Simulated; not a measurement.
# Polymorphs of TaAlMo3

The calculation used DFT PBE, scalar-relativistic, plane waves, PAW. Settings: cutoff 420 eV, Γ-centred meshes spaced at most about 0.3 Å⁻¹, and about 0.25 Å⁻¹ or finer for metals (2π included), Gaussian smearing. No spin polarisation.

Formation energies are uncorrected and refer to the elements' standard structures at the same level.

Temperature and zero-point effects are left out. Only the structures computed here compete, so a lower one can exist. These runs have no spin–orbit coupling, which can matter for Ta.

Invented guesses were relaxed alike, and ends that match in structure were merged. ΔE counts from the first row. Coordination counts all near atoms (those within 1.25 times the shortest distance at each site; a plus sign parts nearer from farther groups; a slash parts the counts of unlike sites). The ends were matched against large subsets of the Crystallography Open Database and the Materials Project, so a missing match doesn't prove that a structure is unreported.

```tsv
#	reached from	type and space group	atoms	Å³/atom	coordination	ΔE (meV/atom)	gap on mesh (eV)	in databases
1	a relaxed cell, shaken at random and relaxed again	R3m (No. 160)	5	16.2	Ta 8+6, Al 14, Mo 14/8+6	0	0.00	no match
2	random cell	P4/mmm (No. 123)	5	17.9	Ta 8, Al 6, Mo 4/6	780	0.00	no match
3	LuBPd3 type (Pm-3m)	antiperovskite, Pm-3m (No. 221)	5	18.4	Ta 12+8, Al 6, Mo 2	1474	0.00	no match
4	random cell	P6/mmm (No. 191)	5	25.4	Ta 8, Al 2, Mo 6	1687	0.00	no match
5	ZnCo3C type (Pm-3m)	antiperovskite, Pm-3m (No. 221)	5	21.4	Ta 6, Al 12+8, Mo 2	1863	0.00	no match
```

The lowest: Space group R3m (No. 160), trigonal, a = 4.533 Å, c = 13.622 Å. Ta has 5 Mo at 2.67–2.73 Å, 3 Al at 2.80 Å and 6 Mo at 3.20–3.22 Å; Al is surrounded by 5 Mo at 2.76–2.85 Å, 3 Ta at 2.80 Å and 6 Mo at 3.12–3.16 Å; around Mo on its first site lie 4 Mo at 2.63–2.75 Å, 1 Ta at 2.67 Å, 3 Al at 2.76 Å, 3 Ta at 3.22 Å and 3 Mo at 3.24 Å; Mo on its second site has 1 Ta at 2.70 Å, 6 Mo at 2.75–2.83 Å, 1 Al at 2.85 Å, 3 Al at 3.12 Å and 3 Ta at 3.20 Å; around Mo on its third site lie 1 Mo at 2.63 Å, 3 Ta at 2.73 Å, 1 Al at 2.78 Å, 3 Mo at 2.83 Å, 3 Al at 3.16 Å and 3 Mo at 3.24 Å. Its energy over the elements is −0.09 eV/atom. It lies below the elements, which doesn't yet make it stable against other compounds or structures. An observed structure of this formula, if there is one, may be missing.

```
Ta Al Mo
1.0
     2.26633    1.30846    4.54083
    -2.26633    1.30846    4.54083
     0.00000   -2.61693    4.54083
Ta Al Mo
1 1 3
Direct
  0.90387 0.90387 0.90387
  0.49681 0.49681 0.49681
  0.10000 0.10000 0.10000
  0.70567 0.70567 0.70567
  0.29303 0.29303 0.29303
```

The second: Space group P4/mmm (No. 123), tetragonal, a = 3.446 Å, c = 7.526 Å. Ta has 8 Mo at 2.75 Å and 4 Ta at 3.45 Å; around Al lie 6 Mo at 2.44–2.48 Å; Mo on a site of symmetry 4mm is surrounded by 1 Al at 2.48 Å, 1 Mo at 2.56 Å and 4 Ta at 2.75 Å; Mo on a site of symmetry 4/mmm has 4 Al at 2.44 Å. Counting all near atoms, the first has Ta 8+6, Al 14, Mo 14/8+6 and the second has Ta 8, Al 6, Mo 4/6. Shaken at random and relaxed again, row 3 falls into row 1, 1.47 eV/atom lower, so it is a saddle point or a shallow minimum. Cells without such a test can be saddle points. Some types were kept out of the candidates beforehand, so the set may lack a known form.
